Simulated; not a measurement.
# Two states of CuO

```
CELL_PARAMETERS angstrom
-0.03039 2.14611 2.12606
2.10249 -0.00529 2.10095
2.10321 2.12172 -0.00601
ATOMIC_POSITIONS crystal
Cu 0.02101 0.05666 0.96739
O 0.45137 0.50833 0.62310
```

Method: PBE, with U_eff = 2.52 eV on Cu d (atomic projectors); PAW, plane waves to 420 eV, 7×7×7 Γ-centred mesh, fermi-dirac occupations (width 0.1 eV), atoms fixed.

State A: Cu1 up (collinear spin). State B: no moments (collinear spin).

**Question.** Compare the two self-consistent states.

**Answer.** State A is lower by 4.2 meV an atom at zero smearing; in free energy at this smearing B lies +2.2 meV an atom from A. So small a gap isn't resolved on this mesh where a state is a metal.

| state | free energy (meV/atom) | largest moment in a small sphere (μB) | net moment (μB/cell) | gap on mesh (eV) | pressure (GPa) | largest force (eV/Å) |
| --- | --- | --- | --- | --- | --- | --- |
| A | 0.0 | 0.37 | 0.67 | metal | 14.4 | 1.29 |
| B | 2.2 | 0.00 | 0.00 | metal | 13.4 | 1.30 |

Origin: a cell with some sites substituted, so it need not be a known compound. Caveats: the k mesh is coarse if the cell is a metal; atoms or cell far from equilibrium; the input typed no starting moments; an odd electron count with no moments left, so an order that this cell can't hold may lie lower.

Of two timed runs behind this (inputs of 2 atoms), the shorter took 19 s of wall time and the longer 31 s, on one thread (processor not recorded). The program was a development build.
